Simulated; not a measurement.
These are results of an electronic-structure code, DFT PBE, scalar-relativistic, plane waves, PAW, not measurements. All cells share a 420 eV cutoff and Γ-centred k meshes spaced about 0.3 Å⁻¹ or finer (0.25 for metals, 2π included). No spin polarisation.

All energies are static (0 K, no zero-point motion).

Compare these two cells of Sb2Te4O, each relaxed at this level.

A.

```
CELL_PARAMETERS angstrom
2.11179 1.21924 12.27926
-2.11179 1.21924 12.27926
0.00000 -2.43849 12.27926
ATOMIC_POSITIONS crystal
Sb 0.30317 0.30317 0.30317
Sb 0.69683 0.69683 0.69683
Te 0.58587 0.58587 0.58587
Te 0.41413 0.41413 0.41413
Te 0.14096 0.14096 0.14096
Te 0.85904 0.85904 0.85904
O 0.00000 0.00000 0.00000
```

B.

```
CELL_PARAMETERS angstrom
3.29022 -3.21151 0.00000
3.29022 3.21151 0.00000
-3.03944 0.00000 9.11449
ATOMIC_POSITIONS crystal
Sb 0.44082 0.44082 0.71035
Sb 0.55918 0.55918 0.28965
Te 0.00000 0.50000 0.00000
Te 0.17412 0.17412 0.37852
Te 0.50000 0.00000 0.00000
Te 0.82588 0.82588 0.62148
O 0.00000 0.00000 0.00000
```

Task: Which would you expect to be lower, and how large is the difference?

Result: A is lower, by 21 meV/atom. A has space group R-3m (No. 166), 27.1 Å³/atom and no gap on its mesh; B has space group C2/m (No. 12), 27.5 Å³/atom and no gap. Counting Sb or Te atoms around O (for each partner element, those within 1.25 times its shortest distance or 1.15 times the sum of covalent radii, where it is the nearest in units of that sum or under 1.3; the shortest distance is added where it is long for a bond), A has O 6 from 2.7 Å and B has O 4. In A, Sb is surrounded by 3 O at 2.68 Å, 3 Te at 3.07 Å and 3 Sb at 3.30 Å; Te on its first site is surrounded by 3 Sb at 3.07 Å and 3 Te at 3.30 Å; O has 6 Sb at 2.68 Å; 1 more site not described. In B, Sb has 1 Te at 2.92 Å, 1 Te at 3.12 Å and 4 Te at 3.30–3.35 Å; Te on a site of symmetry -1 has 2 O at 2.30 Å, 4 Te at 3.21–3.29 Å and 2 Sb at 3.30 Å; O is surrounded by 4 Te at 2.30 Å and 2 Te at 3.45 Å; 1 more site not described. Both come from trial cells of a structure search, whose lowest cell (C2/m, 37.3 Å³/atom) lies 142 meV/atom below the lower of the two.

The k mesh leaves some 4 meV/atom of noise in the energy of each metallic cell. Spin–orbit coupling, which can matter for Sb and Te, is left out. Cells relaxed within their symmetry can be saddle points. Some structure types and database cells were kept out of the candidates from the start, so a known form may be missing.

Run times: 3 of the runs behind this (PBE cell relaxation; inputs of 7 atoms) needed 72 s to 7.2 min of wall time each, on one thread of Intel Xeon 6975P-C (Granite Rapids). Launch command: `dft run input.yaml --threads 1 --pin off --max-ram 2560MiB --backend cpu --events-out ev --progress --plain --runs-dir out`. The hosts were shared, and the program was a development build.
